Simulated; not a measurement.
**Is this BeH2 structure stable?**

The structure comes from a generated guess, relaxed at this level; another structure or a mixture of phases may lie lower.

These are results of DFT PBE, scalar-relativistic, plane waves, PAW, not measurements. Settings of the last relaxation (12-atom cell): 420 eV, 6×6×4 k points, Gaussian smearing of 0.02 eV, no spin polarisation.

```
Be H
1.0
     4.60061    0.00000    0.00000
    -2.30031    3.98425    0.00000
     0.00000    0.00000    7.52742
Be H
4 8
Direct
  0.33333 0.66667 0.43741
  0.66667 0.33333 0.93741
  0.66667 0.33333 0.56259
  0.33333 0.66667 0.06259
  0.00000 0.50000 0.50000
  0.50000 0.50000 0.50000
  0.50000 0.00000 0.50000
  0.33333 0.66667 0.25000
  0.66667 0.33333 0.75000
  0.50000 0.00000 0.00000
  0.50000 0.50000 0.00000
  0.00000 0.50000 0.00000
```

Energies over the elements count from the elements' standard structures at the same level (H₂ as a molecule), with no fitted energy shifts.

Q: These tests were run: energy against the elements; phonons on a 2×2×1 q mesh. What do they show?

A:

| test | result |
| --- | --- |
| energy against the elements | +0.002 eV/atom |
| phonons on a 2×2×1 q mesh | imaginary modes down to 387i cm⁻¹ |

It fails one test: phonons on a 2×2×1 q mesh. So it isn't even a local minimum. Undecided within the accuracy: energy against the elements.

With hydrogen, zero-point motion can shift formation energies by some tens of meV/atom. The run for the phonons used a 6×6×4 k mesh. Another cell of BeH2 relaxed alike, in Cc, lies 51 meV/atom lower, so this cell isn't the stable form at this level.

Wall time of the runs, where recorded: PBE single point (12 atoms), 2.5 s; PBE cell relaxation (3 runs, 12 atoms), 6.3 to 32 s each; PBE phonon run, 3.6 min. They ran on one thread of Arm Neoverse V2. Launch command: `dft run input.yaml --threads 1 --pin off --max-ram 2560MiB --backend cpu --events-out ev --progress --plain --runs-dir out`. Each time covers all that its run computed. The hosts were shared, and the program was a development build.
